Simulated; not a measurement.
Method: DFT PBE, scalar-relativistic, plane waves, PAW. Settings: cutoff 420 eV, Γ-centred meshes spaced at most about 0.3 Å⁻¹, and about 0.25 Å⁻¹ or finer for metals (2π included), Gaussian smearing. No spin polarisation.

Each guess is relaxed in cell and atoms at zero pressure, on a coarse mesh first where it starts far from rest and then on a converged one. The steps can't lower the symmetry of the start, but it can rise. Energies are static (0 K, no zero-point motion).

Two unrelaxed guesses for Si4GePt:

A.

```
Si Ge Pt
1.0
     3.60537    0.00000    0.00000
    -1.80269    3.12234    0.00000
     0.00000    0.00000    7.29318
Si Ge Pt
4 1 1
Cartesian
  0.0000 2.0816 5.5906
  0.0000 2.0816 1.7026
  1.8027 1.0408 5.5906
  1.8027 1.0408 1.7026
  0.0000 0.0000 3.6466
  0.0000 0.0000 0.0000
```

B.

```
Si Ge Pt
1.0
     0.00000    3.68192    3.68192
     3.68192    0.00000    3.68192
     3.68192    3.68192    0.00000
Si Ge Pt
4 1 1
Direct
  0.87474 0.37509 0.37509
  0.37509 0.37509 0.37509
  0.37509 0.87474 0.37509
  0.37509 0.37509 0.87474
  0.75000 0.75000 0.75000
  0.00000 0.00000 0.00000
```

Question: Which guess leads to the lower structure, and by how much?

Answer: A ends lower, by 177 meV/atom. A: P6/mmm at 13.7 Å³/atom → P6/mmm at 16.2 Å³/atom; B: F-43m at 16.6 Å³/atom → F-43m at 15.9 Å³/atom. The shortest distance is 2.49 Å (Si–Si) in the end of A and 2.55 Å (Si–Si) in the end of B. The end of A holds Si–Si nets (shortest 2.49 Å); in the end of B the shortest Si–Si distance is 2.55 Å, near bonding range too. End of A. Conventional cell: a = 4.312 Å, c = 6.053 Å. Around Si lie 4 Si at 2.49–2.61 Å, 3 Pt at 2.81 Å and 3 Ge at 3.03 Å; Ge is surrounded by 2 Pt at 3.03 Å and 12 Si at 3.03 Å; Pt has 12 Si at 2.81 Å and 2 Ge at 3.03 Å. End of B. Conventional cell: a = 7.261 Å. Si is surrounded by 6 Si at 2.55–2.58 Å, 3 Ge at 3.01 Å and 3 Pt at 3.01 Å; around Ge lie 12 Si at 3.01 Å and 4 Pt at 3.14 Å; Pt is surrounded by 12 Si at 3.01 Å and 4 Ge at 3.14 Å.

Ends held by symmetry can be saddle points. Neither end is the lowest form computed: that has space group P-6m2 (No. 187) and lies 229 meV/atom below the better end. Even the lowest of the cells shown lies +0.33 eV/atom against the elements. These runs have no spin–orbit coupling, which can matter for Pt. Some structure types and database cells were kept out of the candidates from the start, so a known form may be missing.
